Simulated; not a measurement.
All numbers below come from DFT PBE, scalar-relativistic, plane waves, PAW. All cells share a 420 eV cutoff and Γ-centred k meshes spaced at most about 0.3 Å⁻¹ (about 0.25 or finer for metals, 2π included). No spin polarisation.

Each guess is relaxed in cell and atoms at zero pressure, on a coarse mesh first where it starts far from rest and then on a converged one. The steps can't lower the symmetry of the start, but it can rise. Energies are static (0 K, no zero-point motion).

Two unrelaxed guesses for SiSbTe3:

A.

```
CELL_PARAMETERS angstrom
5.06685 0.00000 0.00000
-2.53342 4.38802 0.00000
0.00000 0.00000 6.08124
ATOMIC_POSITIONS crystal
Si 0.00000 0.00000 0.50000
Sb 0.33333 0.66667 0.00000
Te 0.66667 0.33333 0.24892
Te 0.66667 0.33333 0.75108
Te 0.00000 0.00000 0.00000
```

B.

```
CELL_PARAMETERS angstrom
4.92783 0.00000 0.00000
0.00000 5.08679 0.00000
0.00000 0.00000 5.35512
ATOMIC_POSITIONS crystal
Si 0.00000 0.00000 0.00000
Sb 0.50000 0.50000 0.50000
Te 0.00000 0.50000 0.50000
Te 0.50000 0.50000 0.00000
Te 0.50000 0.00000 0.50000
```

Problem. Do they relax into the same structure? If not, which is lower?

Solution. No. A ends lower, by 0.42 eV/atom. A: P-6m2 at 27.0 Å³/atom → P-6m2 at 38.0 Å³/atom; B: Pmmm at 26.8 Å³/atom → Pm-3m (cubic perovskite type) at 37.1 Å³/atom. Counting all near atoms (for each partner element, those within 1.25 times its shortest distance or 1.15 times the sum of covalent radii, where it is the nearest in units of that sum or under 1.3; a plus sign parts groups by distance over the sum of covalent radii; the shortest distance is added where it exceeds 1.18 times the sum of covalent radii; a slash parts the counts of unlike sites), the end of A has Si 6 from 3.1 Å, Sb 3, Te 3/1+3 and the end of B has Si 12 from 4.0 Å, Sb 6, Te 2. The end of A holds Te–Te pairs (shortest 2.76 Å); in the end of B the shortest Te–Te distance is 4.03 Å. End of A. Conventional cell: a = 4.895 Å, c = 9.149 Å. Si has 6 Te at 3.14 Å; Sb has 3 Te at 2.83 Å; Te on a site of symmetry 3m has 1 Te at 2.76 Å and 3 Si at 3.14 Å; 1 more site not described. End of B. Conventional cell: a = 5.702 Å. Si is surrounded by 12 Te at 4.03 Å (long against covalent radii, as for large ions); Sb has 6 Te at 2.85 Å; Te is surrounded by 2 Sb at 2.85 Å, 4 Si at 4.03 Å and 8 Te at 4.03 Å.

Ends held by symmetry can be saddle points. Neither end is the lowest form computed: that has space group Cm (No. 8) and lies 0.37 eV/atom below the better end. Even the lowest of the cells shown lies +0.49 eV/atom against the elements. Weakly bound directions are ill-defined at this level, which has no dispersion term (P-6m2), and this can change margins and order among such cells. These runs have no spin–orbit coupling, which can matter for Sb and Te. In P-6m2, Pm-3m an odd number of electrons in the primitive cell allows no gap without spin; a larger cell or a magnetic state could open one. Some candidate types were left out of the draw beforehand, so a known form may be missing.
